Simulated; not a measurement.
The numbers come from plane-wave PAW DFT: PBE, no spin polarisation, 420 eV, 6×6×6 Γ-centred k points, fermi-dirac occupations (width 0.1 eV). Nothing was relaxed.

Computed maps in the lattice plane spanned by a (left to right, 3.40 Å, 10 points from zero) and b (bottom to top, 5.65 Å, 17 points from zero), 92° apart, at height 0.000 along c. The fields are smooth PAW ones with compensation charges, not the true ones near nuclei.

Valence density. Digits on a logarithmic scale: 0 up to 0.03 e/Å³, each further digit a factor of 1.6, 9 from 1.3 e/Å³ up:
```
3344565433
4433333344
7643222467
9865313699
9997423799
9998423799
9875313699
7543113699
5321012587
3100112344
1011233222
0123555421
1246888632
2358999753
3469999853
3468999754
3456898644
```

ELF. Ten even steps from '0' (0.02) to '9' (0.98):
```
0013564100
1000120001
6310000167
7765100688
4899501685
4899601674
7689301688
6332002899
6100001899
2000000266
0001331000
0014676310
0037888620
0148878740
0158627840
0147768730
0026887510
```

**Question.** The cell is CdH2O2. Which atoms lie within 0.2 Å of this plane, and where (fractions of a and b)?

**Answer.** H at (0.83, 0.50), O at (0.49, 0.12), H at (0.25, 0.67), O at (0.94, 0.69). The whole cell:
```xyz
10
Lattice="-0.0901 0.0000 3.3945 5.6502 0.0000 0.0000 2.7800 5.0990 1.6972" Properties=species:S:1:pos:R:3 pbc="T T T"
Cd    5.5601    1.5556    3.3945
Cd    2.7800    3.5434    1.6972
H     5.6840    3.4474    1.6992
H     2.8138    1.6516    3.3965
H     2.7501    0.0000    2.8242
O     0.6057    0.0000    1.6599
O     4.9219    2.8514    1.6803
O     2.0518    2.2476    3.3775
H     3.7405    0.0000    0.8486
O     3.7968    0.0000    3.1976
```

Origin: a database entry at a rescaled volume. Caveats: forces this large suggest misplaced atoms in the database entry; the k mesh is coarse if the cell is a metal; atoms or cell far from equilibrium.

The run behind this (10 atoms in its input) took 2.4 min on one thread (processor not recorded). The program was a development build.
